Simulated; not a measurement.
Input and command of a plane-wave DFT calculation:

```yaml
crystal:
  lattice:
    - [3.9330666562, 0.0, 0.0]
    - [0.0, 3.3775818249, 0.0]
    - [0.0, 0.0, 43.258429832]
  atoms:
    - { symbol: Sn, position: [0.12862994, 0.25, 0.4618571454] }
    - { symbol: Sn, position: [0.62862994, 0.75, 0.4002597303] }
    - { symbol: O, position: [0.43137006, 0.75, 0.4464674701] }
    - { symbol: O, position: [0.93137006, 0.25, 0.4156494056] }
    - { symbol: Sn, position: [0.87137006, 0.75, 0.5997402697] }
    - { symbol: Sn, position: [0.37137006, 0.25, 0.5381428546] }
    - { symbol: O, position: [0.56862994, 0.25, 0.5843505944] }
    - { symbol: O, position: [0.06862994, 0.75, 0.5535325299] }
  periodic: [true, true, false]
basis:
  ecutwfc: 420
kpoints:
  mp_grid: { grid: [6, 8, 1] }
  band_path:
    path:
      - [0, 0, 0]
      - [0.5, 0, 0]
      - [0.5, 0.5, 0]
      - [0, 0.5, 0]
      - [0, 0, 0]
      - [0.5, 0.5, 0]
    npoints: 8
hamiltonian:
  xc: pbe
  dispersion: d3bj
scf:
  occupations: { method: gaussian, width: 0.02 }
output:
  forces: true
  stress: true
  eigenvalues: true
  write_density: true
  write_potential: true
  elf: true
  volumetric_format: npy
relax:
  adjacent_minimum: "off"
  f_tol: 0.01
  max_steps: 50
  constraints: [{ sites: [0, 4], fix: xy }]
```

```bash
dft run input.yaml --threads 2 --pin off --max-ram 5120MiB --backend cpu --events-out ev --progress --plain --runs-dir out
```

Processor: Arm Neoverse V1, 2 threads, on a host shared with other jobs.

**Question.** Estimate time, memory and problem size.

**Answer.** About 4.7 min on 2 threads of Arm Neoverse V1 (shared host), peak memory 1.2 GiB. It solves 48 bands at 20 k points (the mesh reduced by symmetry) with about 11307 plane waves, in 42 SCF iterations over 6 ionic steps.
